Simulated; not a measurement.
## Calculated with an electronic-structure code: YbNi2P2, settings compared

Run with:

```bash
dft run input.yaml --threads 1 --pin off --max-ram 2560MiB --backend cpu --events-out ev --progress --plain --runs-dir out
```

Input:

```yaml
crystal:
  lattice:
    - [0.0, 3.771651, 0.0]
    - [3.771651, 0.0, 0.0]
    - [1.885825, 1.885825, -4.52473]
  atoms:
    - { symbol: Ni, position: [0.75, 0.25, 0.5] }
    - { symbol: Ni, position: [0.25, 0.75, 0.5] }
    - { symbol: Yb, position: [0.0, 0.0, 0.0] }
    - { symbol: P, position: [0.375, 0.375, 0.25] }
    - { symbol: P, position: [0.625, 0.625, 0.75] }
  symmetry: { tolerance: 0.0003 }
kpoints:
  mp_grid: { grid: [5, 5, 5], shift: [0, 0, 0] }
magnetization:
  spin_polarized: false
scf:
  occupations: { method: fermi_dirac }
hamiltonian:
  pseudopotentials: { kind: paw }
  xc: pbesol
  hubbard:
    projectors: all-electron-ortho-atomic
    sites: [{ species: P, l: p, u_eff: 5.76 }]
basis:
  ecutwfc: 420
output:
  forces: true
  stress: true
  eigenvalues: true
  write_density: true
  write_potential: true
  elf: true
  volumetric_format: npy
```

Origin of the cell: a known structure type with other elements, at an estimated volume, so it need not be a known compound.

The smearing width isn't typed, so it takes its default of 0.1 eV.

Output of this run (shortened):

```
Ni: projections on atomic orbitals take those of the free atom [Ne] 3s2 3p6 3d8 4s2, of charge +0.00 (hamiltonian.pseudopotentials.projection_atoms); the dataset's partial waves leave at most […]
Yb: projections on atomic orbitals take those of the free atom [Kr 4d10] 4f14 5s2 5p6 5d0 6s2, of charge +0.00 (hamiltonian.pseudopotentials.projection_atoms); the dataset's partial waves lea […]
P: projections on atomic orbitals take those of the free atom [Ne] 3s2 3p3, of charge +0.00 (hamiltonian.pseudopotentials.projection_atoms); the dataset's partial waves leave at most 1.0e-7 o […]
Pseudopotentials: kind: paw
Pseudopotential: Ni, paw, valence charge 18, recommended cutoff 420 eV (normal), Ni.paw
Pseudopotential: Yb, paw, valence charge 24, recommended cutoff 420 eV (normal), Yb.paw
Pseudopotential: P, paw, valence charge 5, recommended cutoff 420 eV (normal), P.paw
Functional definition: PBEsol
  exchange = pbesol_x
  correlation = pbesol_c
Crystal: 5 atoms, lattice volume = 64.366 Å³
Basis set: ecut = 420 eV, 1259 PW (Γ), exchange–correlation on 54×54×72 points (8 copies of the dense FFT grid, shifted against one another)
Bands: 42, of which v1, the nominal top of the filled ones, is band 35 counted from 1 (34 counted from 0)
Symmetry: 16 space group operations
[… 11 lines left out …]
Initial density: superposition of atomic densities (chi_scale 0.1, normalization cell, long waves of neutral atoms under a Hubbard term (reshape's long-wave potential 0.01 eV rms, cloud 2.31 Å wide))
Functional: x = pbesol(κ = 0.804, μ = 0.123457), c = pbesol(β = 0.046)
SCF iter   1: F=—  HF=-26771.054877 eV  Δρ=5.23e-1  dr2=1.88e2
SCF iter   2: F=—  HF=-26844.177924 eV  Δρ=6.28e-1  dr2=2.06e2  defer=1
SCF iter   3: F=—  HF=-26787.875070 eV  Δρ=2.60e-1  dr2=3.06e1
SCF iter   4: F=—  HF=-26766.937536 eV  Δρ=1.69e-1  dr2=1.31e1  defer=14
SCF iter   5: F=—  HF=-26764.166222 eV  Δρ=8.65e-2  dr2=3.90e0  defer=16
[… 9 lines left out …]
SCF iter  15: F=—  HF=-26763.721429 eV  Δρ=5.42e-4  dr2=1.98e-4  defer=15
SCF iter  16: F=—  HF=-26763.721415 eV  Δρ=1.23e-4  dr2=9.62e-6  defer=15
SCF iter  17: F=—  HF=-26763.721425 eV  Δρ=1.95e-5  dr2=1.51e-7  defer=15
SCF iter  18: F=—  HF=-26763.721424 eV  Δρ=9.36e-6  dr2=5.71e-8
SCF iter  19: F=-26763.721424 eV  HF=-26763.721424 eV  Δρ=3.79e-6  dr2=8.59e-9
SCF 1 converged in 19 iterations: F = -26763.721424 eV  dr2 = 8.59e-9
SCF converged after 19 iterations
Free energy (F): -26763.721424 eV
Harris-Foulkes:  -26763.721424 eV  (|F-HF|=9.30e-9)
Internal energy: -26763.585336 eV  (E = F + TS)
E sigma→0 (E₀):  -26763.653380 eV
Entropy (-TS):   -0.136088 eV (-27.218 meV/atom)
Fermi energy:    17.485610 eV
--- Per-component energies (eV) ---
  E_band       = -351.654469
  E_kinetic    = 1093.325697
  E_local      = -13638.445775  (includes V_loc(G=0)·N_el)
  E_nonlocal   = 1878.538610
  E_hartree    = 5909.777983
  E_xc         = -467.680115
  E_vxc        = -562.124094  (∫ρ·V_xc dr)
  E_hubbard    = 7.881173  (on-site DFT+U / exact-exchange correction)
  E_vhub       = -6.077609  (the Hubbard potential's part of the band-sum identity)
  E_paw        = -11527.544563  (= ΣΔE_a)
  E_vpaw       = -936.434679  (= ΣTr[D̂ρ^β])
  E_aug_tail   = 0.001013  (compensation charges beyond the density's cutoff)
  E_ewald      = -10021.055324
  E_core_change = 1.615964  (= ΣΔE_core)
  E_smearing   = -0.136088  (= −TS)
  Σ components = -26763.721424   (vs F -26763.721424, Δ=0.00e0)
--- Forces (eV/Å), atoms counted from 1 ---
  atom   1  Ni     0.000000    -0.000000    -0.000000
  atom   2  Ni    -0.000000     0.000000     0.000000
  atom   3  Yb     0.000000     0.000000     0.000000
  atom   4  P      0.000000     0.000000     0.773200
  atom   5  P     -0.000000    -0.000000    -0.773200
  max |Σ_I F_I| component: 2.22e-16 eV/Å
--- Stress (GPa, compression-positive) ---
        9.078894       0.000000       0.000000
        0.000000       9.078894       0.000000
        0.000000       0.000000      10.785127
  P = ⅓ Tr σ = 9.6476 GPa (96.476 kbar)
Occupation matrices written to <dir>
```

The same input was run again with these changes:

1. `scf.eigensolver.kind` default → davidson; `crystal.symmetry` { tolerance: 0.0003 } → { detect: false }; `basis.xc_grid` default → 3
2. `scf.lower_state_search` default → light; `kpoints.mp_grid.shift` [0, 0, 0] → [0.5, 0.5, 0.5]
3. `scf.occupations.method` fermi_dirac → cold; `scf.occupations.width` default → 0.025
4. `magnetization` { spin_polarized: false } → default; `crystal.atoms[0].spin` default → 2.0; `scf.max_iter` default → 60; typed moments: Ni1 2

```csv
run,end,SCF iterations,P (GPa),max force component (eV/Å),moment (μB),ΔE(σ→0) (meV/atom)
base,converged,19,9.65,0.773,–,0
1,converged,21,9.65,0.773,–,0.00
2,converged,19,9.52,0.800,–,-6.20
3,converged,15,9.49,0.688,–,-2.04
4,input refused,0,–,–,–,–
```

Energies are compared only where functional, datasets, charge and starting cell are the same.

Caveats of the base run: no spin polarisation, so a magnetic state may lie lower; no spin-orbit coupling, though heavy elements are present; the k mesh is coarse if the cell is a metal.

Run 2: the k mesh keeps only part of the crystal's symmetry.

The base run ran for 11 s on 1 thread of Arm Neoverse V1, on a shared host, peak memory 0.41 GiB, from the program's own first density.
